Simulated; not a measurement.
What DFT gives for YbZnSn

```
Yb Zn Sn
1.0
     2.29594    4.01989    0.00217
    -2.32111    4.03442   -0.00656
     0.01404   -0.00407    7.53252
Yb Zn Sn
2 2 2
Direct
  0.94208 0.07414 0.24668
  0.00077 0.98271 0.76466
  0.32088 0.30019 0.07042
  0.68387 0.64413 0.53781
  0.32584 0.31392 0.49420
  0.69481 0.61874 0.97508
```

Single point with r2SCAN, collinear spin. Cutoff 500 eV, PAW datasets, 5×5×3 (shifted by 0.5, 0, 0.5 steps) k mesh, fermi-dirac filling (width 0.1 eV).

The state carries no moments; the state need not be the lowest.

(1) Where is the largest force?

(2) Describe some of the short contacts.

(3) What does the stress say?

(4) What happens at the Fermi level?

Origin: a strained cell with displaced atoms, so it need not be a known compound. Caveats: the input typed no starting moments; the k mesh is coarse if the cell is a metal; atoms or cell far from equilibrium; f levels without a U or exact exchange are poorly placed.

Answers

(1) The largest is on Yb1: 1.79 eV/Å, components (1.40, -0.87, 0.70). It makes 121° with the line to a nearest neighbour, Zn3 at 2.80 Å.

(2) Zn–Sn at 2.58 Å: least valence density 0.37 e/Å³ and ELF 0.46 there. Yb–Zn at 2.80 Å: least valence density 0.20 e/Å³ and ELF 0.13 there. Yb–Sn at 3.00 Å: least valence density 0.20 e/Å³ and ELF 0.19 there. Both are smooth PAW fields, read partly inside the augmentation spheres.

(3) The pressure is 0.7 GPa (compression positive), so with the atoms held at these fractions the cell would first expand; the forces are large, so a full relaxation may end otherwise. The principal stresses -0.6, 0.8, 1.7 GPa differ, so its shape would change too.

(4) It is a metal, with about 0.95 states/eV a cell as the mean within 0.25 eV of the Fermi level, mostly Yb d (35 %), Yb f (31 %) and Sn p (21 %).

The run behind this (6 atoms in its input) took 78 s of wall time on one thread (processor not recorded). The program was a development build.
